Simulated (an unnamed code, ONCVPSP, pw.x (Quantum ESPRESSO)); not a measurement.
Equation-of-state test of one ONCV potential (promethium (Pm))

```
Element                 : Pm
Generator               : ONCVPSP 4.0.1.1 (patched build)
Type                    : optimised norm-conserving Vanderbilt (ONCV)
Functional              : LDA (Perdew-Wang 92)
Relativity              : scalar-relativistic
Frozen core             : [Kr] 4d10
Valence charge          : 15
Reference configuration : 4f5 5s2 5p6 6s1.5 (charge +0.5)
Partial waves           : 5s+6s: rc 2.60 bohr, ncon 3, nbas 7, qcut 4.4 1/bohr, 2 projectors; 5p: rc 2.50 bohr, ncon 4, nbas 7, qcut 4.6 1/bohr, 2 projectors, debl 2.8 Ha; d scattering state at 0.02 Ha: rc 2.15 bohr, ncon 4, nbas 9, qcut 4.7 1/bohr, 2 projectors, debl 0.5 Ha; 4f: rc 1.50 bohr, ncon 3, nbas 8, qcut 12.2 1/bohr, 2 projectors, debl 3.6 Ha
Local potential         : polynomial inside 1.45 bohr (lpopt 2, dvloc0 0 Ha)
Core correction         : none
```

In the d channel the program set the typed energies aside and used 0.050, 0.550 Ha.

Atomic tests: cutoffs needed: 58 Ha and 65 Ha (the cutoffs (Ha) at which the residual kinetic energy of the hardest occupied pseudo-wave falls to 1 and 0.1 mHa per electron); ghost test: no bound ghost flagged; no localised positive-energy state flagged; configuration tests: tests left out (the all-electron energies of this program are off by 10 to 40 meV for near-neutral 4f atoms).

Crystal test: sc Pm in pw.x 7.5, no spin, 13³ k-points, Fermi–Dirac smearing 0.01 Ry, cutoffs 150/600 Ry. The reference is all-electron LAPW (unnamed code) with the same functional, mesh and smearing; V0 and B0 come from Birch–Murnaghan fits to the pressures at five volumes. Errors are pseudo minus all-electron; Δ is the rms difference of the E(V) curves that follow from these fits, minima aligned, over ±6 % about the mean V0. Mesh and smearing are coarse, so the numbers serve the comparison and aren't converged zero-temperature values; the lattice is a test structure that the element need not adopt. Spin polarisation and strong correlation are left out, which matters for this element.

All-electron: a0 = 2.518 Å (V0 = 15.97 Å³/atom), B0 = 171.4 GPa.

Problem. How far does the potential miss the all-electron equation of state?

Solution. mean pressure error (GPa): +1.50; a0 (Å): 2.527; a0 error (%): +0.33; B0 error (%): -16.1; Δ (meV/atom): 5.7. The largest radius (2.60 bohr) exceeds half the bond length (2.38 bohr), so the spheres overlap, which is one possible source of error among others. This is a poor potential for the solid. Atomic configuration tests: tests left out (the all-electron energies of this program are off by 10 to 40 meV for near-neutral 4f atoms).

```
V (Å³/atom)  P all-electron (GPa)  P pseudo (GPa)
     15.141                 10.97           11.77
     15.540                  5.22            6.28
     15.938                  0.36            1.82
     16.336                 -3.61           -1.71
     16.735                 -6.78           -4.52
```

Problem. At the middle volume, how do free energy and pressure move when the wave cutoff is lowered (ecutrho kept at four times it)?

Solution.

```
cutoff (Ry)  shift of F (meV/atom)  shift of P (GPa)
         68               +23033.9           -603.47
         90                +4146.7           -257.86
        120                  +71.6            -10.33
```

The run at the middle volume (84 k-points, 14 iterations) took about 64 s on one core of a shared host (Neoverse-V2, 32 threads, 247 GiB, load 9).
